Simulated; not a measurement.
# BiSb₂O₂: competing structures

Method: DFT PBE, scalar-relativistic, plane waves, PAW. All cells share a 420 eV cutoff and Γ-centred k meshes spaced at most about 0.3 Å⁻¹ (about 0.25 or finer for metals, 2π included). No spin polarisation.

Formation energies are uncorrected and refer to the elements' standard structures at the same level (O₂ as a molecule).

All energies are static (0 K, no zero-point motion). Only the structures computed here compete, so a lower one can exist. No dispersion correction is applied, so the spacing and binding between layers, chains or molecules are poorly described (P4/mmm at 31.1 Å³/atom), and this can change margins and order among such cells. Spin–orbit coupling, which can matter for Bi and Sb, is left out. In I4/mmm at 20.4 Å³/atom, P-3m1, I4/mmm at 22.5 Å³/atom, P4/mmm at 22.5 Å³/atom, P4/mmm at 31.1 Å³/atom and others an odd number of electrons in the primitive cell allows no gap without spin; a larger cell or a magnetic state could open one.

Invented guesses were relaxed alike, and ends that match in structure were merged. ΔE counts from the first row. Coordination counts O atoms around Bi and Sb (those within 1.25 times the shortest such distance or 1.15 times the sum of covalent radii, 1.27 where that leaves under three; a plus sign parts nearer from farther groups; the shortest distance is added where it exceeds 1.18 times the sum of covalent radii; a slash parts the counts of unlike sites). The ends were matched against large subsets of the Crystallography Open Database and the Materials Project, so a missing match doesn't prove that a structure is unreported.

```csv
#,reached from,type and space group,atoms,Å³/atom,coordination,ΔE (meV/atom),gap on mesh (eV),in databases
1,TmFe2Ge2 type (I4/mmm),I4/mmm (No. 139),5,20.4,"Bi 8 from 4.0 Å, Sb 4",0,0.00,no match
2,Tm2SO2 type (P-3m1),P-3m1 (No. 164),5,21.0,"Bi 6 from 4.0 Å, Sb 4",105,0.00,no match
3,PrAs2Pd2 type (I4/mmm),I4/mmm (No. 139),5,22.5,"Bi 2 from 2.5 Å, Sb 4",342,0.00,no match
4,random cell,P4/mmm (No. 123),5,22.5,"Bi 8 from 3.6 Å, Sb 2/8 from 3.2 Å",765,0.00,no match
5,random cell,P4/mmm (No. 123),5,31.1,"Bi 4, Sb 4 from 3.8 Å",784,0.00,no match
6,random cell,P6/mmm (No. 191),5,32.1,"Bi 2, Sb 6+6 from 4.0 Å",1001,0.00,no match
```

The lowest: Space group I4/mmm (No. 139), tetragonal, a = 3.806 Å, c = 14.057 Å. Sb is surrounded by 4 O at 2.28 Å and 4 Bi at 3.51 Å; Bi has 8 Sb at 3.51 Å, 4 Bi at 3.81 Å and 8 O at 4.00 Å; around O lie 4 Sb at 2.28 Å, 4 O at 2.69 Å, 4 O at 3.81 Å and 4 Bi at 4.00 Å. Its energy over the elements is −0.57 eV/atom. It lies below the elements, which doesn't yet make it stable against other compounds or structures. An observed structure of this formula, if there is one, may be missing.

```xyz
5
Lattice="-1.9031 1.9031 7.0283 1.9031 -1.9031 7.0283 1.9031 1.9031 -7.0283" Properties=species:S:1:pos:R:3 pbc="T T T"
Sb    0.0000    0.0000    9.2878
Sb    0.0000    0.0000    4.7689
Bi    0.0000    0.0000    0.0000
O     0.0000    1.9031    3.5142
O     1.9031    0.0000    3.5142
```

The second: Space group P-3m1 (No. 164), trigonal, a = 3.821 Å, c = 8.295 Å. Sb is surrounded by 4 O at 2.31–2.32 Å and 3 Bi at 3.44 Å; Bi is surrounded by 6 Sb at 3.44 Å and 6 Bi at 3.82 Å; O is surrounded by 4 Sb at 2.31–2.32 Å and 3 O at 2.75 Å. The shortest distance is 2.28 Å (Sb–O) in the first and 2.31 Å (Sb–O) in the second. Cells relaxed within their symmetry can be saddle points. Some structure types and database cells were kept out of the candidates from the start, so a known form may be missing.
